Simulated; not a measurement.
The elements of this relaxed trial crystal are hidden behind letters.

```
lattice vectors (Å)
   3.5633    0.0000    0.0000
  -1.7816    3.0859    0.0000
   0.0000    0.0000    9.2186
fractional positions
X 0.0000 0.0000 0.5000
Z 0.6667 0.3333 0.8321
Z 0.3333 0.6667 0.1679
Q 0.0000 0.0000 0.7464
Q 0.3333 0.6667 0.4168
Q 0.6667 0.3333 0.0838
Q 0.6667 0.3333 0.5832
Q 0.0000 0.0000 0.2536
Q 0.3333 0.6667 0.9162
```

Level of theory: DFT PBE, scalar-relativistic, plane waves, PAW. Plane waves to 420 eV, a 12×12×4 mesh through Γ for the 9-atom cell and 0.02 eV Gaussian smearing; no spin polarisation.

```
Space group                                : P-3m1 (No. 164)
Conventional cell                          : a = 3.563 Å, c = 9.219 Å
Volume per atom                            : 11.26 Å³
Density                                    : 8.39 g/cm³
Energy over the elements                   : −2.025 eV/atom
Gap on the 12×12×4 mesh of the 9-atom cell : 1.28 eV
```

Energies are uncorrected and count from the elements' standard states at the same level.

Question: X is a d-block element of period 6, Z is a p-block element of period 5 and Q is a p-block element of period 2. Which elements are they?

Answer: X = Hf, Z = Sn, Q = O, so the formula is HfSn2O6. Density times volume gives a mean mass of 8.39 × 11.26/1.6605 = 56.9 u per atom, and this set has 56.9 u. Hf is surrounded by 8 O at 2.20–2.27 Å; Sn is surrounded by 8 O at 2.20–2.32 Å; O on its first site has 3 Sn at 2.20 Å, 1 Hf at 2.27 Å and 6 O at 2.55–2.59 Å; 2 more sites not described. Other sets within the hints have nearly the same mass, so mass alone doesn't settle it; this one was computed.

These runs have no spin–orbit coupling, which can matter for Hf. Kohn–Sham gaps at this level usually fall short of measured ones. A later test with randomly moved atoms came back to the same energy, though modes that don't fit the test's cell weren't probed.

Wall times with 9 atoms in the input, where recorded: PBE single point, 13 s; PBE cell relaxation (2 runs), 66 to 98 s each. They ran on one thread of Intel Xeon at 2.7 GHz. Launch command: `dft run input.yaml --threads 1 --pin off --max-ram 2560MiB --backend cpu --events-out ev --progress --plain --runs-dir out`. The times give a sense of scale, and aren't a controlled comparison. The hosts were shared, and the program was a development build.
